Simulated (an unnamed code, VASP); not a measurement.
**One calculation of SiGe, two programs**

File POSCAR:

```
SiGe
1.0
    3.9064373067      0.0000000000      0.0000000000
   -1.9532186534      3.3830739459      0.0000000000
    0.0000000000      0.0000000000      6.4478110335
Ge Si
2 2
Direct
    0.3333333333      0.6666666667      0.0003974036
    0.6666666667      0.3333333333      0.5003974036
    0.3333333333      0.6666666667      0.3746025964
    0.6666666667      0.3333333333      0.8746025964
```

Contents of INCAR.step1:

```
PREC = Accurate
ENCUT = 520
ISMEAR = 0
SIGMA = 0.01
LREAL = F
LASPH = T
NELM = 100
NBANDS = 26
GGA = PE
ALGO = Normal
EDIFF = 1E-4
LWAVE = T
LCHARG = F
```

Contents of INCAR.step2:

```
PREC = Accurate
ENCUT = 520
EDIFF = 1E-7
ISMEAR = 0
SIGMA = 0.01
LREAL = F
LASPH = T
NELM = 100
ALGO = Normal
ISIF = 2
LWAVE = F
LCHARG = F
METAGGA = R2SCAN
LMIXTAU = T
NBANDS = 26
ISTART = 1
```

KPOINTS

```
Automatic mesh
0
Gamma
  12 12 4
```

Input for the unnamed code:

```yaml
crystal:
  lattice:
    - [3.9064373067, 0.0, 0.0]
    - [-1.9532186534, 3.3830739459, 0.0]
    - [0.0, 0.0, 6.4478110335]
  atoms:
    - { symbol: Ge, position: [0.3333333333, 0.6666666667, 0.0003974036] }
    - { symbol: Ge, position: [0.6666666667, 0.3333333333, 0.5003974036] }
    - { symbol: Si, position: [0.3333333333, 0.6666666667, 0.3746025964] }
    - { symbol: Si, position: [0.6666666667, 0.3333333333, 0.8746025964] }
kpoints:
  mp_grid: { grid: [12, 12, 4] }
  band_path:
    path:
      - [0.0, 0.0, 0.0]
      - [0.5, 0.0, 0.0]
      - [0.3333333333, 0.3333333333, 0.0]
      - [0.0, 0.0, 0.5]
      - [0.5, 0.0, 0.5]
      - [0.3333333333, 0.3333333333, 0.5]
    npoints: 1
hamiltonian:
  xc: r2scan
scf:
  occupations: { method: fixed }
  n_extra_bands: 5
output:
  forces: true
  stress: true
  eigenvalues: true
```

The cell was built by a generator and needn't be a form met in nature.

Alike in both runs: task single point; functional r2SCAN; k mesh 12 × 12 × 4; no spin polarisation.

|  | VASP | unnamed code |
| --- | --- | --- |
| version | VASP 6.6.1 | unnamed code |
| potentials or method | VASP PAW PBE potentials, release 64 (Ge_d, Si) | plane waves, PAW |
| plane-wave cutoff (eV) | 520 | 500 |
| occupations | gaussian, width 0.01 eV | fixed |
| valence electrons in the cell | 36 | 36 |

|  | VASP | unnamed code | unnamed code less VASP |
| --- | --- | --- | --- |
| gap on the k mesh at the Fermi level (eV) | 0.66 | 0.66 | 0.000 |
| pressure (GPa) | -0.1 | 0.0 | +0.05 |
| largest component of the traceless stress (GPa) | 0.16 | 0.16 | -0.005 |
| rms of the force components (eV/Å) | 0.007 | 0.004 | -0.0028 |

Atom by atom the forces differ by 0.003 eV/Å (rms over components).

Caveats: the PAW data sets were made with another functional, which shifts forces and pressure a little (VASP). A k mesh can miss the band edges. r2SCAN opens gaps a little over a GGA but as a rule still falls short of measured ones.
